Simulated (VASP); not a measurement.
# Si2C3 (C2/m) in VASP: single point with PBE

Aim: the single point of Si2C3 with PBE.

All numbers are computed with VASP 6.6.1; they aren't measurements. Logs are shortened: lines on timing, memory, paths and dates and some standing lists are left out, and cuts for length are marked.

### Step 1. The crystal as given

It takes space group C2/m (No. 12, monoclinic). Conventional cell: a = 4.717 Å, b = 4.589 Å, c = 4.869 Å, α = 90.00°, β = 104.25°, γ = 90.00°. Si (site symmetry m) has 6 C at 2.18 to 2.49 Å as nearest neighbours. C (site symmetry m) is surrounded by 1 C at 1.31 Å. C (site symmetry 2/m) is surrounded by 2 C at 1.31 Å.

The cell was built by a generator and needn't be a form met in nature.

### Step 2. Single point, PBE

INCAR reads:

```
PREC = Accurate ; ENCUT = 520
EDIFF = 1E-6 ; ISMEAR = -1
SIGMA = 0.1 ; LREAL = F
LASPH = T ; NELM = 80
ALGO = Normal ; ISIF = 2
LWAVE = F ; LCHARG = F
GGA = PE ; NBANDS = 18
```

KPOINTS reads:

```
Automatic mesh
0
Gamma
  8 8 5
```

POSCAR reads:

```
Si2C3
1.0
    2.3585240000      2.2945690000      0.0000000000
    2.3585240000     -2.2945690000      0.0000000000
   -1.1981260000      0.0000000000     -4.7192740000
Si C
2 3
Direct
    0.8087000000      0.8087000000      0.2011000000
    0.1913000000      0.1913000000      0.7989000000
    0.2989000000      0.2989000000      0.2615000000
    0.7011000000      0.7011000000      0.7385000000
    0.5000000000      0.5000000000      0.5000000000
```

Potentials or basis: VASP PAW PBE potentials, release 64 (Si, C).

Launch:

```sh
cat potpaw_PBE.64/Si/POTCAR potpaw_PBE.64/C/POTCAR > POTCAR
mpirun -np 1 vasp_std > vasp.out
```

OUTCAR:

```text
PREC = Accurate
   ENCUT = 520
   EDIFF = 1E-6
   ISMEAR = -1
   LREAL = F
   LASPH = T
   NELM = 80
   ISIF = 2
   GGA = PE

 ion  position               nearest neighbor table
   1  0.809  0.809  0.201-   4 2.18   3 2.26   5 2.30   3 2.32   3 2.32   3 2.49   2 2.97   2 2.98
                             2 2.98   2 3.02   2 3.08
   2  0.191  0.191  0.799-   3 2.18   4 2.26   5 2.30   4 2.32   4 2.32   4 2.49   1 2.97   1 2.98
                             1 2.98   1 3.02   1 3.08
   3  0.299  0.299  0.261-   5 1.31   2 2.18   1 2.26   1 2.32   1 2.32   1 2.49
   4  0.701  0.701  0.739-   5 1.31   1 2.18   2 2.26   2 2.32   2 2.32   2 2.49
   5  0.500  0.500  0.500-   3 1.31   4 1.31   1 2.30   2 2.30

  LATTYP: Found a base centered monoclinic cell.
 ALAT       =     4.7170480000
 B/A-ratio  =     0.9728834644
 C/A-ratio  =     1.0322110161
 COS(beta)  =    -0.2460728546

  Lattice vectors:

 A1 = (   2.3585240000,   2.2945690000,   0.0000000000)
 A2 = (   2.3585240000,  -2.2945690000,   0.0000000000)
 A3 = (  -1.1981260000,   0.0000000000,  -4.7192740000)

Analysis of symmetry for initial positions (statically):
=====================================================================
 Subroutine PRICEL returns:
 Original cell was already a primitive cell.

 Routine SETGRP: Setting up the symmetry group for a
 base centered monoclinic supercell.

 Subroutine GETGRP returns: Found  4 space group operations
 (whereof  4 operations were pure point group operations)
 out of a pool of  4 trial point group operations.

The static configuration has the point symmetry C_2h.

Analysis of symmetry for dynamics (positions and initial velocities):
=====================================================================
 Subroutine PRICEL returns:
 Original cell was already a primitive cell.

 Routine SETGRP: Setting up the symmetry group for a
 base centered monoclinic supercell.

 Subroutine GETGRP returns: Found  4 space group operations
 (whereof  4 operations were pure point group operations)
 out of a pool of  4 trial point group operations.

The dynamic configuration has the point symmetry C_2h.

 Subroutine INISYM returns: Found  4 space group operations
 (whereof  4 operations are pure point group operations),
 and found     1 'primitive' translations

----------------------------------------------------------------------------------------

                                     Primitive cell

[... 93 lines left out ...]
   LASPH  =      T    aspherical Exc in radial PAW
   ENCUT  =  520.0 eV  38.22 Ry    6.18 a.u.   6.12  6.12  9.05*2*pi/ulx,y,z
   NELM   =     80;   NELMIN=  2; NELMDL= -5     # of ELM steps
   EDIFF  = 0.1E-05   stopping-criterion for ELM
   LREAL  =      F    real-space projection
   EDIFFG = 0.1E-04   stopping-criterion for IOM
   NSW    =      0    number of steps for IOM
   IBRION =     -1    ionic relax: 0-MD 1-quasi-New 2-CG
   NFREE  =      0    steps in history (QN), initial steepest desc. (CG)
   ISIF   =      2    stress and relaxation
   ISYM   =      2    0-nonsym 1-usesym 2-fastsym
   POTIM  = 0.5000    time-step for ionic-motion
   TEBEG  =    0.0;   TEEND  =   0.0 temperature during run
   PSTRESS=    0.0 pullay stress
   NELECT =      20.0000    total number of electrons
   NUPDOWN=      -1.0000    fix difference up-down
   EMIN   =  10.00;   EMAX   =-10.00  energy-range for DOS
   EFERMI =   0.00;   METHOD = LEGACY
   ISMEAR =    -1;   SIGMA  =   0.10  broadening in eV -4-tet -1-fermi 0-gaus
   EFERMI_NEDOS =   21; number of points for ismear=-14 and -15
   IALGO  =     38    algorithm
   IMIX   =      4    mixing-type and parameters
     AMIX     =   0.40;   BMIX     =  1.00
     AMIX_MAG =   1.60;   BMIX_MAG =  1.00
  volume/ion in A,a.u.               =      10.22        68.94
  Fermi-wavevector in a.u.,A,eV,Ry     =   1.197667  2.263262 19.516271  1.434405
  Thomas-Fermi vector in A             =   2.333576
   LORBIT       =      0    0 simple, 1 ext, 2 COOP (PROOUT), +10 PAW based schemes
   GGA     = PE    functional components
   LHFCALC =     F    Hartree Fock is set to
   AEXX    =    0.0000 exact exchange contribution
   IVDW    =     0    specifies the selected vdW correction
   LEPSILON=     F    determine dielectric tensor
   LRPA    =     F    only Hartree local field effects (RPA)
 non-spin polarized calculation
  energy-cutoff  :      520.00
  volume of cell :       51.08
 maximum number of plane-waves:      1391
   NGX = 13   NGY = 13   NGZ = 19

 number of electron      20.0000000 magnetization

 Free energy of the ion-electron system (eV)
  ---------------------------------------------------
  ext. energy  EPLUGINS =         0.00000000
  ---------------------------------------------------
  free energy    TOTEN  =       -31.48750304 eV

  energy without entropy =      -31.43407051  energy(sigma->0) =      -31.46078678

 E-fermi :   9.2863     XC(G=0): -11.4855

 val. band max:        9.2601498009   @ k =   0.5000   0.5000   0.4000
 cond. band min:       9.2884690326   @ k =   0.2500   0.1250   0.2000
 fundamental gap:      0.0283192316
 Fermi energy:         9.2863111656

 k-point     1 :       0.0000    0.0000    0.0000
  band No.  band energies     occupation
      1      -9.3714      2.00000
      2      -5.2032      2.00000
      3      -2.6798      2.00000
      4       2.1409      2.00000
      5       3.7528      2.00000
      6       3.8119      2.00000
[... 481 lines left out ...]
      5       1.9952      2.00000
      6       3.5422      2.00000
[... 10 lines left out ...]
     17      14.5735      0.00000
     18      16.5337      0.00000

 [... further k-points ...]
[... 5 lines left out ...]
  --------------------------------------------------------------------------------------
  -------------------------------------------------------------------------------------
  Total        2.6997719      1.1556757      3.0171088      0.0000000      0.0000000      0.9936789
  in kB       84.6819878     36.2493269     94.6356866      0.0000000      0.0000000     31.1680798
  external PRESSURE =      71.8556671 kB  Pullay stress =       0.0000000 kB

 VOLUME and BASIS-vectors are now :
 -----------------------------------------------------------------------------
  energy-cutoff  :      520.00
  volume of cell :       51.08
      direct lattice vectors                 reciprocal lattice vectors
     2.358524000  2.294569000  0.000000000     0.211996995  0.217905846 -0.053821650
     2.358524000 -2.294569000  0.000000000     0.211996995 -0.217905846 -0.053821650
    -1.198126000  0.000000000 -4.719274000     0.000000000  0.000000000 -0.211896999

 POSITION                                       TOTAL-FORCE (eV/Angst)
 -----------------------------------------------------------------------------------
      3.57373      0.00000     -0.94905         0.528600      0.000000      0.612439
     -0.05481      0.00000     -3.77023        -0.528600      0.000000     -0.612439
      1.09662      0.00000     -1.23409        -2.554077      0.000000      4.052895
      2.42231      0.00000     -3.48518         2.554077      0.000000     -4.052895
      1.75946      0.00000     -2.35964         0.000000      0.000000      0.000000
 -----------------------------------------------------------------------------------
    total drift:                                0.000000      0.000000      0.000000

  FREE ENERGIE OF THE ION-ELECTRON SYSTEM (eV)
  ---------------------------------------------------
  free  energy   TOTEN  =       -31.4875030436 eV

  energy  without entropy=      -31.4340705128  energy(sigma->0) =      -31.46078678
```

stdout:

```text
POSCAR found type information on POSCAR SiC
 POSCAR found :  2 types and       5 ions
 scaLAPACK will be used
 LDA part: xc-table for (Slater+PW92), standard interpolation
 POSCAR, INCAR and KPOINTS ok, starting setup
 FFT: planning ... GRIDC
 FFT: planning ... GRID_SOFT
 FFT: planning ... GRID
 WAVECAR not read
 entering main loop
```

Run time: 33 s. Hardware: 1 thread of Intel Xeon Platinum 8488C (Sapphire Rapids), shared host; peak memory 0.19 GiB.

Results:

- Free energy: -31.4875 eV
- Pressure: 7.2 GPa
- Largest force: 4.791 eV/Å
- Band gap on the k mesh: none (metal or under the smearing width)

Forces on the atoms (eV/Å):
```
Si   0.529  0.000  0.612
Si  -0.529  0.000 -0.612
C   -2.554  0.000  4.053
C    2.554  0.000 -4.053
C    0.000  0.000  0.000
```

Caveat: forces of over 1 eV/Å show positions far from the minimum, so gaps and moduli don't describe the material at rest.
